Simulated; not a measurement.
## Structures of RbZn$_{3}$: which is lowest?

Plane-wave DFT with scalar-relativistic PAW potentials, cutoff 420 eV, Γ-centred meshes chosen by cell and gap, Gaussian smearing with energies taken to zero width. Every cell was relaxed (cell and atoms) in a run of its own, within the symmetry of its start. Functional: PBE.

Relaxed structures (starts from databases or built by putting these elements on another compound's sites):
A. Pm-3m, 4 atoms in the computed cell, a = 4.895 Å; sites (symmetry × multiplicity) Rb m-3m × 1, Zn 4/mm.m × 3; start: built
B. P6/mmm, 4 atoms in the computed cell, a = 6.154 Å, c = 7.439 Å; sites (symmetry × multiplicity) Rb 6/mmm × 1, Zn -6m2 × 2 + 6/mmm × 1; start: built

Rank them by energy. Could pressure change the order?

```tsv
structure	group	E − E(lowest) (meV/atom)	V (Å³/atom)	gap on mesh (eV)
A	Pm-3m	0.0	29.32	0.00
B	P6/mmm	287	60.99	0.00
```

A is lowest, 287 meV/atom under B. The lowest is also the densest of these, so pressure wouldn't bring one of the others in at first order. Other structures may lie lower than all of these, and vibrations aren't counted.

Of two timed runs behind this (PBE cell relaxation; inputs of 4 atoms), the shorter took 49 s of wall time and the longer 66 s, on one thread of Arm Neoverse V1. Launch command: `dft run input.yaml --threads 1 --pin off --max-ram 2560MiB --backend cpu --events-out ev --progress --plain --runs-dir out`. The hosts were shared, and the program was a development build.
